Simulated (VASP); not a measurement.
# MgH₂: on-the-fly training of a machine-learned force field

MgH₂, Pbcn (no. 60), 24 atoms in the cell. PBE, machine-learned force field (on-the-fly training); PAW potentials Mg, H (PBE set).

Atoms in the training cell: 24; Temperature the field is meant for (K): 300; Ensemble of the training: NVT, Langevin, temperature ramp.

## Input

INCAR:
```
PREC     = Normal         # precision mode
ENCUT    = 330            # plane-wave cutoff, eV
EDIFF    = 1E-6           # SCF threshold, eV
ISMEAR   = 0              # smearing method
SIGMA    = 0.05           # smearing width, eV
ALGO     = Normal         # electronic algorithm
LREAL    = Auto         
LASPH    = True           # aspherical terms in the spheres
NELM     = 80             # most SCF steps
NELMIN   = 4            
LWAVE    = False          # write WAVECAR
LCHARG   = False          # write CHGCAR
GGA      = PE             # functional
KPAR     = 4            
IBRION   = 0              # ionic algorithm
NSW      = 3000           # ionic steps
POTIM    = 0.5            # step
TEBEG    = 150          
TEEND    = 390          
ISYM     = 0            
MDALGO   = 3            
LANGEVIN_GAMMA= 10 10        
ISIF     = 2              # what is computed and relaxed
RANDOM_SEED= 189994 0 0   
ML_LMLFF = True         
ML_MODE  = train        
NWRITE   = 0            
ML_MCONF = 600          
ML_MB    = 1200          
```

KPOINTS:
```
k-points
0
Monkhorst-Pack
  2 2 2
```

POSCAR:
```
MgH2
1.0
    0.000000000000      5.392622340000      4.895503780000
    4.479071870000      0.000000000000      4.895503780000
    4.479071870000      5.392622340000      0.000000000000
Mg H
8 16
Direct
    0.537245380489      0.209710663670      0.779546957795
    0.044940013033      0.706404564411      0.299227565418
    0.963160257567      0.296016478528      0.196580461152
    0.442246267042      0.792637879071      0.729261073530
    0.475798933401      0.776687623034      0.210475808588
    0.963243788167      0.272499546627      0.704297411858
    0.537892552635      0.203364975860      0.288205312195
    0.033094323390      0.709681522147      0.797731332388
    0.200210115137      0.359840433586      0.917954394131
    0.703608117833      0.874457346771      0.394411060845
    0.027806012073      0.391541974823      0.363492915711
    0.513067521654      0.901889032546      0.866341640835
    0.122929720698      0.960012965641      0.253060523628
    0.640113997678      0.448856283926      0.763975802168
    0.158669040437      0.747640481766      0.953290030337
    0.638361614348      0.257080223542      0.471055128826
    0.355510094868      0.736468002320      0.532712625372
    0.854758836541      0.211959674862      0.044521568068
    0.384639236797      0.552928942710      0.214940676293
    0.891874095515      0.035805644157      0.744113399619
    0.476013099884      0.096739861691      0.142271880301
    0.986264585093      0.589062911567      0.637691543108
    0.293944963599      0.133334001554      0.596887617553
    0.794676064562      0.628106917166      0.094697429489
```

Commands:
```
cat potpaw_PBE.64/Mg/POTCAR potpaw_PBE.64/H/POTCAR > POTCAR
# POSCAR: the crystal's sites, moved at random by about 0.06 A along each axis
mpirun -np 4 vasp_std > vasp.out
cp ML_ABN ../ML_AB.train
```

## Result

- MD steps with a DFT calculation: 20
- MD steps: 3000
- Force error on the training data while learning (meV/Å): 113.1
- Energy error on the training data while learning (meV/atom): 3.142
- Last threshold of the force error (eV/Å): 0.0279

Errors on the training data as learning went on:

| MD step | Energy (meV/atom) | Forces (meV/Å) | Stress (kbar) |
|---|---|---|---|
| 1 | 5.142 | 56.9 | 39.12 |
| 2 | 0.060 | 303.3 | 1.45 |
| 3 | 0.031 | 303.3 | 1.22 |
| 4 | 0.036 | 347.1 | 1.07 |
| 5 | 0.082 | 363.3 | 1.03 |
| 6 | 0.198 | 372.9 | 1.05 |
| 7 | 0.374 | 362.6 | 1.04 |
| 8 | 0.649 | 356.1 | 1.06 |
| 9 | 0.937 | 346.2 | 1.12 |
| 10 | 1.152 | 326.7 | 1.20 |
| 11 | 1.388 | 322.4 | 1.35 |
| 12 | 1.616 | 320.2 | 1.50 |
| 22 | 2.660 | 293.2 | 1.98 |
| 35 | 0.924 | 121.1 | 1.52 |
| 2447 | 3.142 | 113.1 | 2.31 |

DFT calculations in each fifth of the run: 16, 0, 0, 2, 2.

ML_LOGFILE:
```
ML_LOGFILE 0.2.5

* MEMORY INFORMATION ********************

Estimated memory consumption for ML force field generation (MB):

Persistent allocations for force field  :    339.7
|
|-- CMAT for basis  :     52.4
|-- SINV for basis  :     13.1
|-- FMAT for basis  :    242.8
|-- DESC for basis  :      5.9
|-- DESC product matrix  :      6.6

Persistent allocations for ab initio data     :      1.3
|
|-- Ab initio data  :      1.3
|-- Ab initio data (new)  :      0.1

Temporary allocations for sparsification  :    124.8
|
|-- SVD matrices  :    124.7

Other temporary allocations  :     51.2
|
|-- Descriptors  :     10.2
|-- Regression  :     30.1
|-- Prediction  :     10.9

Total memory consumption  :    530.1

********************

* MACHINE LEARNING SETTINGS ********************

General settings
------------------------------------------------------------
Machine learning operation mode in strings (supertag)  :         train (I) ML_MODE
Machine learning operation mode  :             0     ML_ISTART
Machine learning force field type  :        kernel     ML_TYPE
Controls the verbosity of the output at each MD step when machine learning is used  :             1     ML_OUTPUT_MODE
[... 414 lines left out ...]

Program part                                         system clock (sec)       cpu time (sec)
---------------------------------------------------|--------------------|-------------------
Setup (file I/O, parameters,...)                   |              0.225 |              0.227
Descriptor and design matrix                       |              2.607 |              2.585
Sparsification of configurations                   |              0.121 |              0.121
Regression                                         |              0.561 |              0.560
Prediction                                         |             74.320 |             73.505
---------------------------------------------------|--------------------|-------------------
TOTAL                                              |             77.834 |             76.997

********************
```

Limits: These errors are on the data that the field was fitted to, not on fresh structures; the force error is 28 % of the forces' spread, so the field can't be used as it stands; a refit of the same data may do far better and has to be tested.

VASP 6.6.1 took 217 s on 4 cores (AMD EPYC 9R45 (Zen 5)), a shared host.
